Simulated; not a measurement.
The elements of this relaxed trial crystal are hidden behind letters.

```
lattice vectors (Å)
   4.4594    0.0000    0.0000
   0.0000    4.4594    0.0000
   0.0000    0.0000    4.8115
fractional positions
X 0.0000 0.0000 0.5000
Z 0.0000 0.5000 0.0000
Z 0.5000 0.5000 0.5000
Z 0.5000 0.0000 0.0000
```

Computed with an electronic-structure code, DFT PBE, scalar-relativistic, plane waves, PAW. Plane waves to 420 eV, a 10×10×10 mesh through Γ for the 4-atom cell and 0.10 eV Gaussian smearing; no spin polarisation.

```
Space group                                 : P4/mmm (No. 123)
Conventional cell                           : a = 4.459 Å, c = 4.812 Å
Volume per atom                             : 23.92 Å³
Density                                     : 7.28 g/cm³
Energy over the elements                    : +0.23 eV/atom
Gap on the 10×10×10 mesh of the 4-atom cell : 0 eV (a metal)
```

Energies are uncorrected and count from the elements' standard states at the same level.

Question: X is a d-block element of period 4 and Z is a p-block element of period 5. Which elements are they?

Answer: X = Cu, Z = Sn, so the formula is CuSn3. Density times volume gives a mean mass of 7.28 × 23.92/1.6605 = 104.9 u per atom, and this set has 104.9 u. Around Cu lie 12 Sn at 3.15–3.28 Å; around Sn on a site of symmetry mmm lie 8 Sn at 3.15–3.28 Å and 4 Cu at 3.28 Å; around Sn on a site of symmetry 4/mmm lie 4 Cu at 3.15 Å and 8 Sn at 3.28 Å. Other sets within the hints have nearly the same mass, so mass alone doesn't settle it; this one was computed.

Symmetry constrained the relaxation, so the result can be a saddle point. Another cell of CuSn3 relaxed alike, in P4/mmm, lies 122 meV/atom lower, so this cell isn't the stable form at this level.

Wall times with 4 atoms in the input, where recorded: PBE single point, 3.5 s; PBE cell relaxation (2 runs), 3.4 to 4.2 min each. They ran on one thread of Intel Xeon Platinum 8259CL (Skylake/Cascade Lake). Launch command: `dft run input.yaml --threads 1 --pin off --max-ram 2560MiB --backend cpu --events-out ev --progress --plain --runs-dir out`. The times give a sense of scale, and aren't a controlled comparison. The hosts were shared, so the times are rough. The program was a development build.
